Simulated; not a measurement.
input.yaml

```yaml
crystal:
  lattice:
    - [4.6699550825, 0.0, 0.0]
    - [-2.3349775413, 4.0442997359, 0.0]
    - [0.0, 0.0, 2.9942503225]
  atoms:
    - { symbol: Ga, position: [0.0, 0.0, 0.0] }
    - { symbol: Ga, position: [0.3333333333, 0.6666666667, 0.5] }
    - { symbol: Ga, position: [0.6666666667, 0.3333333333, 0.5] }
hamiltonian:
  xc: lda
  pseudopotentials:
    kind: paw
    paw:
      Ga: "pseudopotentials/Ga.paw"
basis:
  ecutwfc: 420
  fft_grid_basis: typed
kpoints:
  mp_grid: { grid: [9, 9, 12], shift: [0, 0, 0] }
magnetization:
  spin_polarized: false
scf:
  occupations: { method: fermi_dirac, width: 0.1 }
  lower_state_search: "off"
output:
  stress: true
```

Output

```
Warning: the record states the generating functional pbe (its physics header spells it `PBE`), which answers neither for hamiltonian.xc's functional nor for the lda family's — results may be inconsistent (PPs are generated against a specific XC)
Engine: dft, aarch64-unknown-linux-gnu
Pseudopotentials: kind: paw
Pseudopotential: Ga, paw, valence charge 13, recommended cutoff 420 eV (normal) 
Functional definition: SPW92
  exchange = slater_x
  correlation = pw_c
Crystal: 3 atoms, lattice volume = 56.552 Å³
Basis set: ecut = 420 eV, 1109 PW (Γ)
Bands: 24, of which v1, the nominal top of the filled ones, is band 20 counted from 1 (19 counted from 0)
Symmetry: 24 space group operations
Space group: P6/mmm (ITA 191), of the structure as read, at distance tolerance 3.8e-5 Å
k-points: 84 of 972
Non-local potential: Ga, projectors of the file, l = 0: 2, l = 1: 2, l = 2: 3, l = 3: 1
PAW form: soft (Blöchl's): semilocal exchange-correlation on the pseudo side does not see the compensation charge
PAW frozen core: Ga, regenerated for the run's functional, and the local potential with it (the file was generated under x = pbe(κ = 0.804, μ = 0.2195149727645171), c = pbe(β = 0.06672455060314922))
PAW one-centre angular grid: Ga, 590 points (default); XC on 64 Gauss nodes
Initial density: superposition of atomic densities (neutral atoms: chi_scale 0, normalization atom), corrected by the library's trained network
Initial wavefunctions: pseudopotential atomic-orbital guess
Functional: x = slater, c = lda
SCF iter   1: F=—  HF=-11120.663056 eV  |F-HF|=—  |Δ(HF+E_count)|=         —  Δρ=5.23e-3  dr2=5.65e-3  ethr=1.77e-3  ⟨swp⟩=5.1  Hψ=7855  notcnv=0
SCF iter   2: F=—  HF=-11120.660468 eV  |F-HF|=—  |Δ(HF+E_count)|=   2.59e-3  Δρ=2.65e-3  dr2=2.02e-3  ethr=1.45e-5  ⟨swp⟩=2.4  Hψ=4102  notcnv=0
SCF iter   3: F=—  HF=-11120.660087 eV  |F-HF|=—  |Δ(HF+E_count)|=   3.81e-4  Δρ=9.78e-4  dr2=2.22e-4  ethr=5.19e-6  ⟨swp⟩=2.7  Hψ=3647  notcnv=0
SCF iter   4: F=—  HF=-11120.659939 eV  |F-HF|=—  |Δ(HF+E_count)|=   1.48e-4  Δρ=1.41e-4  dr2=1.10e-5  ethr=5.70e-7  ⟨swp⟩=2.0  Hψ=3649  notcnv=0
SCF iter   5: F=—  HF=-11120.659931 eV  |F-HF|=—  |Δ(HF+E_count)|=   8.56e-6  Δρ=5.82e-5  dr2=6.92e-7  ethr=2.82e-8  ⟨swp⟩=2.0  Hψ=3505  notcnv=0
SCF iter   6: F=—  HF=-11120.659931 eV  |F-HF|=—  |Δ(HF+E_count)|=   2.88e-7  Δρ=1.44e-5  dr2=5.64e-8  ethr=2.56e-10  ⟨swp⟩=4.8  Hψ=8364  notcnv=0
SCF iter   7: F=-11120.659931 eV  HF=-11120.659931 eV  |F-HF|=1.49e-9  |Δ(HF+E_count)|=   4.10e-8  Δρ=2.47e-6  dr2=3.23e-9  ethr=1.45e-10  ⟨swp⟩=4.0  Hψ=7128  notcnv=0
SCF 1 converged in 7 iterations: F = -11120.659931 eV  dr2 = 3.23e-9
SCF converged after 7 iterations
Free energy (F): -11120.659931 eV
Harris-Foulkes:  -11120.659931 eV  (|F-HF|=1.49e-9)
Internal energy: -11120.608611 eV  (E = F + TS)
E sigma→0 (E₀):  -11120.634271 eV
Entropy (-TS):   -0.051320 eV (-17.107 meV/atom)
Fermi energy:    9.336449 eV
--- Per-component energies (eV) ---
  E_band       = -121.569849
  E_kinetic    = 345.514049
  E_local      = -5372.757136  (includes V_loc(G=0)·N_el)
  E_nonlocal   = 1271.088491
  E_hartree    = 2516.729391
  E_xc         = -207.793492
  E_vxc        = -176.887668  (∫ρ·V_xc dr)
  E_paw        = -5726.891903  (= ΣΔE_a)
  E_vpaw       = -1221.985606  (= ΣTr[D̂ρ^β])
  E_aug_tail   = -0.000376  (compensation charges beyond the density's cutoff)
  E_ewald      = -3951.683075
  E_core_change = 5.185440  (= ΣΔE_core)
  E_smearing   = -0.051320  (= −TS)
  E_closure    = 0.000000  (closes the sum)
  Σ components = -11120.659931   (vs F -11120.659931, Δ=0.00e0)
--- Stress (GPa, compression-positive) ---
       -3.893777       0.000000       0.000000
        0.000000      -3.893777       0.000000
        0.000000       0.000000      -3.937228
  P = ⅓ Tr σ = -3.9083 GPa (-39.083 kbar)
```

The run behind this (3 atoms in its input) took 3.4 s on 2 threads of Arm Neoverse V1. The host was shared, and the program was a development build.
